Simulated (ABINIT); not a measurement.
Input of an ABINIT 10.8.3 (patched build) run:

run.abi

```
# Pseudopotentials
pp_dirpath "./"
pseudos "V.GGA_PBE-JTH.xml, As.GGA_PBE-JTH.xml"

# Structure
acell 3.06811 3.06811 3.06811 Angstrom
rprim
     1.0000000000     0.0000000000     0.0000000000
     0.0000000000     1.0000000000     0.0000000000
     0.0000000000     0.0000000000     1.0000000000
ntypat 2
znucl 23 33
natom 2
typat 1 2
xred
     0.0000000000     0.0000000000     0.0000000000
     0.5000000000     0.5000000000     0.5000000000

# Plane-wave basis
ecut 15.0
pawecutdg 30.0
pawxcdev 0

# k points
kptopt 3
ngkpt 5 5 5
nshiftk 1
shiftk 0.0 0.0 0.0

# Exchange and correlation
ixc 11

# Bands and occupations
nband 38
occopt 3
tsmear 0.05 eV

# Spin
nsppol 1
nspinor 2
nspden 4
spinat
     2.0000000000     0.0000000000     0.0000000000
     0.0000000000     0.0000000000     0.0000000000
nsym 1
pawspnorb 1

# SCF cycle
nstep 80
tolvrs 1.0e-9

# Output
iomode 3
prtwf 0
prteig 0
prtebands 0
prtvol 2
prtden 1
prtvha 1
prtvclmb 1
prtpot 1
```

Potentials or basis: JTH PAW PBE v2.0.

Launch:

```console
$ abinit run.abi > log 2>&1
```

What does it give for the net moment?

0.00 μB per cell.

What does it give for the pressure?

0.4 GPa.

Estimate the band gap on the k mesh.

none (metal or under the smearing width).

Moments on the atoms (μB; x, y, z):
```
V   0.00 0.00 0.00
As  0.00 0.00 0.00
```

Caveat: the k mesh is coarse (spacing up to 0.41 Å⁻¹), so the values aren't converged.

The PBE single point with spin-orbit coupling behind this (2 atoms in its input) took 7.3 min of wall time on one thread of Arm Neoverse V2. The host was shared with other jobs.
